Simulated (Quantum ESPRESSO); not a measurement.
AlCl:

```
Al Cl
1.0
     0.00000    2.84863    2.84863
     2.84863    0.00000    2.84863
     2.84863    2.84863    0.00000
Al Cl
1 1
Direct
  0.50000 0.50000 0.50000
  0.00000 0.00000 0.00000
```

The cell was built by a generator and needn't be a form met in nature.

A run of Quantum ESPRESSO 7.5 on this cell left the log below. Logs are shortened: lines on timing, memory, paths and dates and some standing lists are left out, and cuts for length are marked.

```text
This program is part of the open-source Quantum ESPRESSO suite
     for quantum simulation of materials; please cite
         "P. Giannozzi et al., J. Phys.:Condens. Matter 21 395502 (2009);
         "P. Giannozzi et al., J. Phys.:Condens. Matter 29 465901 (2017);
         "P. Giannozzi et al., J. Chem. Phys. 152 154105 (2020);
     in publications or presentations arising from this work. More details at

     Message from routine setup:
     using ibrav=0 with symmetry is DISCOURAGED, use correct ibrav instead

     G-vector sticks info
     --------------------
     sticks:   dense  smooth     PW     G-vecs:    dense   smooth      PW
     Sum         925     925    283                18643    18643    3119

     Using Slab Decomposition

     bravais-lattice index     =            0
     lattice parameter (alat)  =       7.6129  a.u.
     unit-cell volume          =     311.9873 (a.u.)^3
     number of atoms/cell      =            2
     number of atomic types    =            2
     number of electrons       =        10.00
     number of Kohn-Sham states=           10
     kinetic-energy cutoff     =      58.0000  Ry
     charge density cutoff     =     232.0000  Ry
     scf convergence threshold =      4.0E-10
     mixing beta               =       0.5000
     number of iterations used =            8  plain     mixing
     energy convergence thresh.=      1.0E-05
     force convergence thresh. =      4.0E-04
     press convergence thresh. =      3.0E-01
     Exchange-correlation= PBE
                           (   1   4   3   4   0   0   0)
     nstep                     =           40

     celldm(1)=   7.612909  celldm(2)=   0.000000  celldm(3)=   0.000000
     celldm(4)=   0.000000  celldm(5)=   0.000000  celldm(6)=   0.000000

[... 8 lines left out ...]
               b(3) = (  0.707107  0.707107 -0.707107 )

     PseudoPot. # 1 for Al read from file:
     Al.upf
     Pseudo is Norm-conserving + core correction, Zval =  3.0
     Generated using ONCVPSP code by D. R. Hamann
     Using radial grid of 1876 points,  6 beta functions with:
                l(1) =   0
                l(2) =   0
                l(3) =   1
                l(4) =   1
                l(5) =   2
                l(6) =   2

     PseudoPot. # 2 for Cl read from file:
[... 305 lines left out ...]
   0.00000000   0.00038169  -0.00000000            0.00       56.15       -0.00
   0.00000000   0.00000000   0.00038169            0.00        0.00       56.15

     BFGS Geometry Optimization
     Energy error            =      3.4E-03 Ry
     Gradient error          =      7.3E-34 Ry/Bohr
     Cell gradient error     =      5.6E+01 kbar

     number of scf cycles    =   1
     number of bfgs steps    =   0

     enthalpy           new  =     -37.4581008010 Ry

     new trust radius        =       0.0337093153 bohr
     new conv_thr            =       0.0000000004 Ry

     new unit-cell volume =    321.00398 a.u.^3 (    47.56788 Ang^3 )
     density =      2.17941 g/cm^3

CELL_PARAMETERS (angstrom)
   0.000000000   2.875817188   2.875817188
   2.875817188   0.000000000   2.875817188
   2.875817188   2.875817188   0.000000000

ATOMIC_POSITIONS (angstrom)
Al               2.8758171883        2.8758171883        2.8758171883
Cl              -0.0000000000       -0.0000000000        0.0000000000

     NEW-OLD atomic charge density approx. for the potential
     New effective cutoffs (rho, wfc):  227.24   56.89

     Self-consistent Calculation

     iteration #  1     ecut=    58.00 Ry     beta= 0.50
     Davidson diagonalization with overlap
     ethr =  1.00E-06,  avg # of iterations =  5.4

     total energy              =     -37.46117184 Ry
     estimated scf accuracy    <       0.00012608 Ry

[... 45 further cycles ...]
     iteration #  1     ecut=    58.00 Ry     beta= 0.50
     Davidson diagonalization with overlap
     c_bands:  1 eigenvalues not converged
     c_bands:  2 eigenvalues not converged
     c_bands:  1 eigenvalues not converged
     c_bands:  1 eigenvalues not converged
     c_bands:  1 eigenvalues not converged
     c_bands:  1 eigenvalues not converged
[... 86 lines left out ...]
     iteration # 10     ecut=    58.00 Ry     beta= 0.50
     Davidson diagonalization with overlap
     ethr =  2.02E-13,  avg # of iterations =  2.0

     End of self-consistent calculation

          k = 0.0000 0.0000 0.0000 (  2741 PWs)   bands (ev):

   -12.4446  -0.3195  -0.2425  -0.2425  -0.2425   8.3955   8.3955   8.3955
     9.5115   9.5115
[... 138 lines left out ...]
   -12.1658  -1.5201  -1.3800  -1.3800   1.9431   5.9747   6.9091   6.9091
    10.8274  10.8274

     the Fermi energy is     3.7555 ev

!    total energy              =     -37.46953255 Ry
     estimated scf accuracy    <          3.2E-12 Ry
     smearing contrib. (-TS)   =      -0.00000199 Ry
     internal energy E=F+TS    =     -37.46953056 Ry

     The total energy is F=E-TS. E is the sum of the following terms:
     one-electron contribution =      -6.65195844 Ry
     hartree contribution      =       7.17549898 Ry
     xc contribution           =     -10.88774710 Ry
     ewald contribution        =     -27.10532400 Ry

     convergence has been achieved in  10 iterations

     Forces acting on atoms (cartesian axes, Ry/au):

     atom    1 type  1   force =     0.00000000    0.00000000    0.00000000
     atom    2 type  2   force =     0.00000000    0.00000000   -0.00000000

     Total force =     0.000000     Total SCF correction =     0.000000

     Computing stress (Cartesian axis) and pressure

          total   stress  (Ry/bohr**3)                   (kbar)     P=        0.50
   0.00000342   0.00000000   0.00000000            0.50        0.00        0.00
   0.00000000   0.00000342   0.00000000            0.00        0.50        0.00
  -0.00000000   0.00000000   0.00000342           -0.00        0.00        0.50

=------------------------------------------------------------------------------=
   JOB DONE.
=------------------------------------------------------------------------------=
```

Problem. Write the input and the command behind it.

Solution. Relaxation of cell and atoms with PBE, no spin polarisation. The files as run (others can give the same):

pw.in
```
&CONTROL
  calculation = 'vc-relax'
  prefix = 'pwscf'
  outdir = './tmp'
  pseudo_dir = './pseudo'
  tprnfor = .true.
  tstress = .true.
  disk_io = 'low'
  nstep = 40
  forc_conv_thr = 0.0004
  etot_conv_thr = 1d-05
/
&SYSTEM
  ibrav = 0
  nat = 2
  ntyp = 2
  ecutwfc = 58
  nbnd = 10
  occupations = 'smearing'
  smearing = 'fd'
  degauss = 0.00367493
/
&ELECTRONS
  conv_thr = 4d-10
  electron_maxstep = 120
  mixing_beta = 0.5
/
&IONS
  ion_dynamics = 'bfgs'
/
&CELL
  cell_dynamics = 'bfgs'
  press = 0
  press_conv_thr = 0.3
/
ATOMIC_SPECIES
Al    26.9815 Al.upf
Cl    35.4500 Cl.upf
CELL_PARAMETERS angstrom
   0.0000000000    2.8486347600    2.8486347600
   2.8486347600    0.0000000000    2.8486347600
   2.8486347600    2.8486347600    0.0000000000
ATOMIC_POSITIONS angstrom
Al     2.8486347600    2.8486347600    2.8486347600
Cl     0.0000000000    0.0000000000    0.0000000000
K_POINTS automatic
8 8 8 0 0 0
```

Potentials or basis: PseudoDojo 0.4.1 SR PBE standard.
Command:
```bash
$ OMP_NUM_THREADS=1 pw.x -in pw.in > pw.out
```

Cost: the PBE cell relaxation behind this (2 atoms in its input) took 2.8 min of wall time on one thread of Arm Neoverse N1. The host was shared with other jobs, which can slow a run.
